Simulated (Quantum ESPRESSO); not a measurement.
# Si (P6/mmm) in Quantum ESPRESSO: notebook

Aim: see how the results for Si move with the level of theory and the settings. Levels: PBE, HSE06. Tasks: single point.

All numbers are computed with Quantum ESPRESSO 7.5; they aren't measurements. Logs are shortened: lines on timing, memory, paths and dates and some standing lists are left out, and cuts for length are marked.

### 1 The structure

Symmetry: P6/mmm, No. 191, hexagonal system. Conventional cell: a = 4.121 Å, b = 4.121 Å, c = 2.655 Å, α = 90.00°, β = 90.00°, γ = 120.00°. Si (site symmetry -6m2) is surrounded by 5 Si at 2.38 to 2.65 Å.

The cell was built by a generator and needn't be a form met in nature.

### 2 Single point, PBE

pw.in

```
&CONTROL
  calculation = 'scf'
  prefix = 'pwscf'
  outdir = './tmp'
  pseudo_dir = './pseudo'
  tprnfor = .true.
  tstress = .true.
  disk_io = 'nowf'
/
&SYSTEM
  ibrav = 0
  nat = 2
  ntyp = 1
  ecutwfc = 40
  nbnd = 9
  occupations = 'smearing'
  smearing = 'fd'
  degauss = 0.00367493
/
&ELECTRONS
  conv_thr = 4d-10
  electron_maxstep = 120
  mixing_beta = 0.5
/
ATOMIC_SPECIES
Si    28.0850 Si_ONCV_PBE-1.2.upf
CELL_PARAMETERS angstrom
   4.1209500000    0.0000000000    0.0000000000
  -2.0604700000    3.5688500000    0.0000000000
   0.0000000000    0.0000000000    2.6547900000
ATOMIC_POSITIONS crystal
Si     0.3333300000    0.6666700000    0.5000000000
Si     0.6666700000    0.3333300000    0.5000000000
K_POINTS automatic
6 6 8 0 0 0
```

Potentials or basis: SG15 PBE 1.2.

Run with:

```console
$ OMP_NUM_THREADS=1 mpirun -n 2 pw.x -nk 2 -in pw.in > pw.out
```

pw.out:

```text
This program is part of the open-source Quantum ESPRESSO suite
     for quantum simulation of materials; please cite
[... 6 lines left out ...]
     using ibrav=0 with symmetry is DISCOURAGED, use correct ibrav instead

     K-points division:     npool     =       2
     Subspace diagonalization in iterative solution of the eigenvalue problem:
     a serial algorithm will be used

     G-vector sticks info
     --------------------
     sticks:   dense  smooth     PW     G-vecs:    dense   smooth      PW
     Sum         673     673    223                 8997     8997    1733

     Using Slab Decomposition

     bravais-lattice index     =            0
     lattice parameter (alat)  =       7.7875  a.u.
     unit-cell volume          =     263.4829 (a.u.)^3
     number of atoms/cell      =            2
     number of atomic types    =            1
     number of electrons       =         8.00
     number of Kohn-Sham states=            9
     kinetic-energy cutoff     =      40.0000  Ry
     charge density cutoff     =     160.0000  Ry
     scf convergence threshold =      4.0E-10
     mixing beta               =       0.5000
     number of iterations used =            8  plain     mixing
     Exchange-correlation= PBE
                           (   1   4   3   4   0   0   0)

     celldm(1)=   7.787467  celldm(2)=   0.000000  celldm(3)=   0.000000
     celldm(4)=   0.000000  celldm(5)=   0.000000  celldm(6)=   0.000000

     crystal axes: (cart. coord. in units of alat)
               a(1) = (   1.000000   0.000000   0.000000 )
               a(2) = (  -0.499999   0.866026   0.000000 )
               a(3) = (   0.000000   0.000000   0.644218 )

     reciprocal axes: (cart. coord. in units 2 pi/alat)
               b(1) = (  1.000000  0.577348 -0.000000 )
               b(2) = (  0.000000  1.154700  0.000000 )
               b(3) = (  0.000000 -0.000000  1.552270 )

     PseudoPot. # 1 for Si read from file:
     Si_ONCV_PBE-1.2.upf
     Pseudo is Norm-conserving, Zval =  4.0
     Generated using ONCVPSP code by D. R. Hamann
     Using radial grid of  602 points,  4 beta functions with:
                l(1) =   0
                l(2) =   0
                l(3) =   1
                l(4) =   1

     atomic species   valence    mass     pseudopotential
     Si                4.00    28.08500     Si( 1.00)

      4 Sym. Ops., with inversion, found

   Cartesian axes

     site n.     atom                  positions (alat units)
         1        Si     tau(   1) = (  -0.0000042   0.5773536   0.3221090  )
         2        Si     tau(   2) = (   0.5000054   0.2886725   0.3221090  )

     number of k points=   100  Fermi-Dirac smearing, width (Ry)=  0.0037

     Number of k-points >= 100: set verbosity='high' to print them.

     Dense  grid:     8997 G-vectors     FFT dimensions: (  32,  32,  24)

     Initial potential from superposition of free atoms

     starting charge       7.9075, renormalised to       8.0000
     Starting wfcs are random

     Self-consistent Calculation

     iteration #  1     ecut=    40.00 Ry     beta= 0.50
     Davidson diagonalization with overlap
     ethr =  1.00E-02,  avg # of iterations =  7.9

     Threshold (ethr) on eigenvalues was too large:
     Diagonalizing with lowered threshold

     Davidson diagonalization with overlap
     ethr =  3.36E-04,  avg # of iterations =  3.0

     total energy              =     -15.70889663 Ry
     estimated scf accuracy    <       0.02752328 Ry

     iteration #  2     ecut=    40.00 Ry     beta= 0.50
     Davidson diagonalization with overlap
     ethr =  3.44E-04,  avg # of iterations =  1.0

     total energy              =     -15.70871564 Ry
     estimated scf accuracy    <       0.00497114 Ry

     iteration #  3     ecut=    40.00 Ry     beta= 0.50
     Davidson diagonalization with overlap
     ethr =  6.21E-05,  avg # of iterations =  3.3

     total energy              =     -15.70893665 Ry
     estimated scf accuracy    <       0.00006659 Ry

     iteration #  4     ecut=    40.00 Ry     beta= 0.50
     Davidson diagonalization with overlap
     ethr =  8.32E-07,  avg # of iterations =  5.9

     total energy              =     -15.70894953 Ry
     estimated scf accuracy    <       0.00000087 Ry

     iteration #  5     ecut=    40.00 Ry     beta= 0.50
     Davidson diagonalization with overlap
     ethr =  1.08E-08,  avg # of iterations =  2.4

     total energy              =     -15.70894994 Ry
     estimated scf accuracy    <       0.00000006 Ry

     iteration #  6     ecut=    40.00 Ry     beta= 0.50
     Davidson diagonalization with overlap
     ethr =  7.15E-10,  avg # of iterations =  2.0

     total energy              =     -15.70894995 Ry
     estimated scf accuracy    <          1.9E-09 Ry

     iteration #  7     ecut=    40.00 Ry     beta= 0.50
     Davidson diagonalization with overlap
     ethr =  2.41E-11,  avg # of iterations =  2.6

     End of self-consistent calculation

     Number of k-points >= 100: set verbosity='high' to print the bands.

     the Fermi energy is     6.7377 ev

!    total energy              =     -15.70894995 Ry
     estimated scf accuracy    <          3.5E-11 Ry
     smearing contrib. (-TS)   =      -0.00046374 Ry
     internal energy E=F+TS    =     -15.70848622 Ry

     The total energy is F=E-TS. E is the sum of the following terms:
     one-electron contribution =       5.03199519 Ry
     hartree contribution      =       1.03165547 Ry
     xc contribution           =      -4.77411767 Ry
     ewald contribution        =     -16.99801920 Ry

     convergence has been achieved in   7 iterations

     Forces acting on atoms (cartesian axes, Ry/au):

     atom    1 type  1   force =     0.00001954   -0.00001130    0.00000000
     atom    2 type  1   force =    -0.00001954    0.00001130    0.00000000

     Total force =     0.000032     Total SCF correction =     0.000001

     Computing stress (Cartesian axis) and pressure

          total   stress  (Ry/bohr**3)                   (kbar)     P=        3.38
  -0.00006500   0.00000012   0.00000000           -9.56        0.02        0.00
   0.00000012  -0.00006487   0.00000000            0.02       -9.54        0.00
   0.00000000   0.00000000   0.00019880            0.00        0.00       29.25

=------------------------------------------------------------------------------=
   JOB DONE.
=------------------------------------------------------------------------------=
```

Run time: 5.2 s. Hardware: 2 MPI ranks of Arm Neoverse V2, shared host; peak memory 0.1 GiB.

Results:

- Free energy: -213.7312 eV
- Pressure: 0.3 GPa
- Band gap on the k mesh: none (metal or under the smearing width)

Levels at points of the mesh, in eV from the Fermi level:
| k point | band 1 | band 2 | band 3 | band 4 | band 5 | band 6 | band 7 | band 8 |
| --- | --- | --- | --- | --- | --- | --- | --- | --- |
| (0.00, 0.00, 0.00) | -12.46 | -3.01 | -3.01 | -2.90 | 1.10 | 1.10 | 5.41 | 6.23 |
| (0.00, 0.00, -0.50) | -8.57 | -6.02 | -0.32 | -0.32 | 1.09 | 2.99 | 4.13 | 4.13 |
| (0.00, -0.50, 0.00) | -10.63 | -8.94 | -4.19 | -1.45 | 6.00 | 6.87 | 6.98 | 7.66 |
| (0.00, -0.50, -0.50) | -6.73 | -5.14 | -4.38 | -2.73 | -1.34 | 2.72 | 3.74 | 4.92 |
| (-0.50, 0.00, 0.00) | -10.63 | -8.94 | -4.19 | -1.45 | 6.00 | 6.87 | 6.98 | 7.66 |
| (-0.50, 0.00, -0.50) | -6.73 | -5.14 | -4.38 | -2.73 | -1.34 | 2.72 | 3.74 | 4.92 |
| (-0.50, -0.50, 0.00) | -10.63 | -8.94 | -4.19 | -1.45 | 6.00 | 6.87 | 6.98 | 7.66 |
| (-0.50, -0.50, -0.50) | -6.73 | -5.14 | -4.38 | -2.73 | -1.34 | 2.72 | 3.74 | 4.92 |

Caveat: the k mesh is coarse.

(Part 1 of 2 ends here.)
